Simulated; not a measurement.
A relaxed cell of LaY₃O₆ is given with its symmetry left out. The cell was found from a structure generator's guess, not taken from experiment.

Level of theory: DFT PBE, scalar-relativistic, plane waves, PAW. Cutoff 420 eV, Γ-centred mesh, Gaussian smearing, no spin polarisation.

```yaml
crystal:
  lattice:
    - [2.95569, 1.70647, 5.10046]
    - [-2.95569, 1.70647, 5.10046]
    - [0.00000, -3.41294, 5.10046]
  atoms:
    - { symbol: La, position: [0.36819, 0.36819, 0.36819] }
    - { symbol: Y, position: [0.64132, 0.64132, 0.64132] }
    - { symbol: Y, position: [0.85746, 0.85746, 0.85746] }
    - { symbol: Y, position: [0.14587, 0.14587, 0.14587] }
    - { symbol: O, position: [0.77732, 0.45189, 0.01844] }
    - { symbol: O, position: [0.54271, 0.94278, 0.25400] }
    - { symbol: O, position: [0.94278, 0.25400, 0.54271] }
    - { symbol: O, position: [0.01844, 0.77732, 0.45189] }
    - { symbol: O, position: [0.45189, 0.01844, 0.77732] }
    - { symbol: O, position: [0.25400, 0.54271, 0.94278] }
```

The zero of energy is the elements' standard structures at the same level (O₂ as a molecule); no fitted shifts are applied.

(1) Find its symmetry and describe it.

(2) How far does it lie from the elements in energy?

(3) Is it a metal?

## Answers

(1) R3 (No. 146), with La and Y ordered on corundum sites. Conventional cell: a = 5.911 Å, c = 15.301 Å. La is surrounded by 3 O at 2.37 Å, 3 O at 2.57 Å, 4 Y at 3.40–3.54 Å, 6 O at 3.74–3.83 Å, 3 Y at 3.81 Å and 7 Y at 4.16–4.36 Å; around Y on its first site lie 6 O at 2.25–2.36 Å, 1 Y at 3.31 Å, 3 La at 3.54 Å, 3 Y at 3.86 Å, 6 O at 3.99–4.12 Å and 1 La at 4.18 Å; around Y on its second site lie 6 O at 2.27–2.36 Å, 4 Y at 3.31–3.48 Å, 3 Y at 3.86 Å, 6 O at 3.91–3.99 Å and 6 La at 4.16–4.36 Å; O on its first site has 3 Y at 2.24–2.36 Å and 1 La at 2.37 Å; 2 more sites not described.

(2) −3.483 eV/atom. A negative formation energy is needed for stability but isn't enough: competing phases decide.

(3) No, the gap on the 6×6×6 mesh is 4.26 eV.

The last run used a 6×6×6 mesh for its 10-atom cell and Gaussian smearing of 0.02 eV. Kohn–Sham gaps at this level usually fall short of measured ones. A structure relaxed within its symmetry needn't be a true minimum.

Wall time of the runs with 10 atoms in the input, where recorded: PBE single point, 17 s; PBE cell relaxation (2 runs), 1.7 to 2 min each. They ran on 4 threads of Intel Xeon at 2.5 GHz (Skylake/Cascade Lake). Launch command: `dft run input.yaml --threads 4 --pin off --max-ram 8192MiB --backend cpu --events-out ev --progress --plain --runs-dir out`. This isn't a like-for-like benchmark. The hosts were shared with other jobs. The program was a development build.
